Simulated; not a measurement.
Theory: DFT PBE, scalar-relativistic, plane waves, PAW. Cutoff 420 eV, Γ-centred meshes of about 0.25 Å⁻¹ or finer for metals and 0.3 Å⁻¹ for insulators (2π included), Gaussian smearing. No spin polarisation.

Relaxed structures of Si5P3, with energies over the first row. Coordination counts P atoms around Si (those within 1.25 times the shortest such distance or 1.15 times the sum of covalent radii, 1.27 where that leaves under three; the shortest distance is added where it exceeds 1.18 times the sum of covalent radii; a slash parts the counts of unlike sites).

```json
{"#": "1", "form": "Pm-3m", "sites": "Si 3d, 1a, 1b; P 3c", "V (Å³/atom)": "15.6", "coordination": "Si 4/6/12 from 3.5 Å", "ΔE (meV/atom)": "0"}
{"#": "2", "form": "P-43m", "sites": "Si 1a, 4e; P 3c", "V (Å³/atom)": "19.2", "coordination": "Si 3/12 from 3.8 Å", "ΔE (meV/atom)": "19"}
```

A further structure, relaxed alike:

```
CELL_PARAMETERS angstrom
3.62187 0.00000 0.00000
-1.81093 3.13663 0.00000
0.00000 0.00000 31.75724
ATOMIC_POSITIONS crystal
Si 0.00000 0.00000 0.96310
Si 0.00000 0.00000 0.03689
Si 0.66667 0.33333 0.22702
Si 0.66667 0.33333 0.30102
Si 0.33333 0.66667 0.40395
Si 0.33333 0.66667 0.32951
Si 0.66667 0.33333 0.59605
Si 0.66667 0.33333 0.67049
Si 0.33333 0.66667 0.77298
Si 0.33333 0.66667 0.69898
P 0.66667 0.33333 0.93245
P 0.33333 0.66667 0.06755
P 0.00000 0.00000 0.19614
P 0.66667 0.33333 0.43497
P 0.33333 0.66667 0.56503
P 0.00000 0.00000 0.80386
```

Question: Where does it fall in the ranking, and at what energy?

Answer: It is the lowest, 200 meV/atom below row 1, with space group P-3m1 (No. 164) and 22.5 Å³/atom. Counting P atoms around Si, this cell has Si 3/4 from 3.9 Å/3+3 from 3.9 Å and row 1 has Si 4/6/12 from 3.5 Å. This cell holds Si–Si nets (shortest 2.28 Å); row 1 holds Si–Si bonds in all directions (shortest 2.50 Å). Around Si on its first site lie 3 P at 2.31 Å and 1 Si at 2.34 Å; around Si on its second site lie 3 P at 2.31 Å and 1 Si at 2.35 Å; around Si on its third site lie 4 Si at 2.28–2.35 Å; P on its first site is surrounded by 3 Si at 2.31 Å; 4 more sites not described.

For metals, differences of a few meV/atom aren't resolved. Weakly bound directions are ill-defined at this level, which has no dispersion term (P-3m1), and this can change margins and order among such cells. In Pm-3m, P-43m an odd number of electrons in the primitive cell allows no gap without spin; a larger cell or a magnetic state could open one. With atoms moved at random, the further cell came back. Row 1 and row 2 had no clear such test and can be saddle points. Some candidate types were left out of the draw beforehand, so a known form may be missing.

Wall time of the runs, where recorded: PBE cell relaxation (3 runs, 8 to 16 atoms), 37 s to 6.4 min each on one thread; PBE phonon run, 22 min on 3 threads. They ran on Intel Xeon at 2.5 GHz (Skylake/Cascade Lake). Launch command of the longest: `dft run input.yaml --threads 3 --pin off --max-ram 7680MiB --backend cpu --events-out ev --progress --plain --runs-dir out`. Each time covers all that its run computed. The hosts were shared, so the times are rough. The program was a development build.
